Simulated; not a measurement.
The computed numbers are results of r²SCAN, scalar-relativistic (no spin polarisation) in a plane-wave PAW code at 500 eV, Γ-centred 10×10×10 mesh, 0.05 eV Gaussian smearing; PAW files: the program's generated set soft_2.

A crystal of composition XAg, relaxed at this level of theory, gives this pattern between 10° and 80°.

Cu Kα1 powder pattern (kinematic, no thermal factors).
2θ (°) (relative intensity): 25.16 (6), 35.88 (100), 44.33 (2), 51.65 (18), 58.29 (3), 64.49 (36), 76.06 (11)

Problem. Which lattice and cell does the pattern come from?

Solution. Cubic, space group Pm-3m (No. 221), a = 3.537 Å, b = 3.537 Å, c = 3.537 Å, α = 90.00°, β = 90.00°, γ = 90.00°. The line positions fix the lattice at most, not the space group, and lines under 1 % of the strongest aren't listed; this is the group of the computed cell.

The calculation on XAg, where X is one element, gave:

| Item | Value |
| --- | --- |
| Band gap | zero (metallic) |
| Density of states at the Fermi level | 0.51 states/(eV·atom) |
| Bader charges | X 1.52; Ag -1.52 e |
| f electrons (orthogonalised atomic orbitals) | X 14.00 |
| Formation energy from the elements (0 K, uncorrected) | -0.32 eV/atom |
| Bulk modulus (Birch–Murnaghan) | 83 GPa |
| Pressure derivative B0′ | 5.1 |

Sites: X on 1a, Ag on 1b.

Problem. Which element is X?
A. Yb
B. Lu
C. Tm
D. Ta

Solution. B. X is Lu, so the compound is LuAg.

This is a trial structure made by placing the elements on a prototype's sites, so it needn't be the stable form.

These numbers lack spin–orbit coupling.

Timing: 6 of the runs behind this (r2SCAN single point; inputs of 2 atoms) took 6.4 to 21 s of wall time each (median 7.1 s), on 2 threads of Arm Neoverse V1. Launch command: `dft run input.yaml --threads 2 --pin off --max-ram 2662MiB --backend cpu --events-out ev --progress --plain --runs-dir out`. The hosts were shared, and the program was a development build.
